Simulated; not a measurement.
Two free-standing sheets computed with a PAW code: PtSe2 (1T monolayer, relaxed with r2SCAN, a = 3.703 Å); ZnBr2 (2H monolayer, relaxed with r2SCAN, a = 3.652 Å). Levels count from the vacuum; they are Kohn-Sham or hybrid levels of free sheets, without interface dipoles, strain from stacking or quasiparticle shifts. No spin polarisation and no zero-point or thermal terms; whether a cell exists isn't addressed.

```
 level  PtSe2 valence top (eV)  PtSe2 conduction bottom (eV)  ZnBr2 valence top (eV)  ZnBr2 conduction bottom (eV)
r2SCAN                   -5.96                         -4.37                   -7.11                         -3.84
 HSE06                   -6.13                         -4.19                   -7.52                         -3.67
  PBE0                   -6.46                         -3.90                   -7.89                         -3.35
```

**Work out the band offsets of the pair with HSE06.** Valence offset: -6.13 − (-7.52) = 1.39 eV, with PtSe2 on top. Conduction offset: |-4.19 − (-3.67)| = 0.52 eV, with PtSe2 lower.

**Which type of alignment is that, and where do carriers collect?** Type I: both edges of PtSe2 lie inside the gap of ZnBr2, so electrons and holes collect in PtSe2. All levels in the table give this type.

**What is the lattice mismatch?** (3.652 − 3.703)/3.703 = -1.4 %, small enough for a commensurate stack with little strain.

**Do the edges of ZnBr2 straddle the water redox levels at pH 0, −4.44 and −5.67 eV?** The conduction bottom, -3.67 eV, lies 0.77 eV above H⁺/H₂, and the valence top, -7.52 eV, 1.85 eV below O₂/H₂O: yes, before overpotentials and solvation.

Spin-orbit coupling is left out, which matters wherever the heavy atoms make up the band edges.

Where an edge lies off the special points, it is a point of the mesh or the k point where a search put PBE's edge or least direct gap, reused for the other functionals, whose own edges may lie a little apart.

The meshes of the hybrids are coarse, so their gaps aren't converged to the digits shown.

For some runs the program warns that the potential is rough where the density is thin, which bears on the empty states there.

Run times: 12 timed runs behind this (inputs of 3 atoms) took 7.6 s to 2.4 min of wall time each (median 35 s), on 2 to 4 threads of AMD EPYC 7R13 (Zen 3) or Arm Neoverse N1, plus one NVIDIA H100 GPU for 4 of the runs. Of these: PBE band structure (2 runs), 7.6 to 10 s each on 2 to 4 threads; HSE06 single point (2 runs), 66 s to 2.4 min each on 2 to 4 threads, plus one NVIDIA H100 GPU for one of the runs. Launch command of the longest: `dft run input.yaml --threads 4 --pin off --max-ram 5529MiB --backend cpu --events-out ev --progress --plain --runs-dir out`. Each time covers all that its run computed. The hosts were shared, and the program was a development build.
